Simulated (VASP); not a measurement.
The system is LuSb.

```
Lu Sb
1.0
     0.00000    3.56296    3.06312
     3.56296    0.00000    3.06312
     3.56296    3.56296    0.00000
Lu Sb
1 1
Cartesian
  0.0000 0.0000 0.0000
  1.7815 1.7815 1.5316
```

The cell was built by a generator and needn't be a form met in nature.

The cell isn't the ideal one: epitaxial_xy strain +4.7%.

Base run:

| Item | Value |
| --- | --- |
| Program | VASP 6.6.1 |
| Functional | r2SCAN |
| Potentials or basis | VASP PAW PBE potentials, release 64 (Lu, Sb) |
| Cutoff | 520 eV |
| k mesh | 6 × 6 × 6 |
| Occupations | gaussian, width 0.01 eV |
| Spin | no spin polarisation |

Its results: band gap on the k mesh 1.48 eV, direct; pressure 0.1 GPa.

Task: The run is repeated on the same cell with these changes: functional from r2SCAN to PBE; occupations from gaussian, width 0.01 eV to fermi-dirac, width 0.02 eV. What comes out?

Result: Band gap on the k mesh 1.18 eV, direct; pressure 0.6 GPa.

Caveats: spin-orbit coupling is left out, which moves the levels of the heavy elements; the PAW data sets were made with another functional, which shifts forces and pressure a little (some runs).

A k mesh can miss the band edges.

Not every run made on this cell is shown here.

Wall times with 2 atoms in the input: PBE single point, 22 s; r2SCAN single point, 78 s. They ran on one MPI rank of Intel Xeon 6975P-C (Granite Rapids). Launch command: `mpirun -np 1 vasp_std > vasp.out`. Each time covers all that its run computed. The hosts were shared with other jobs, which can slow a run.
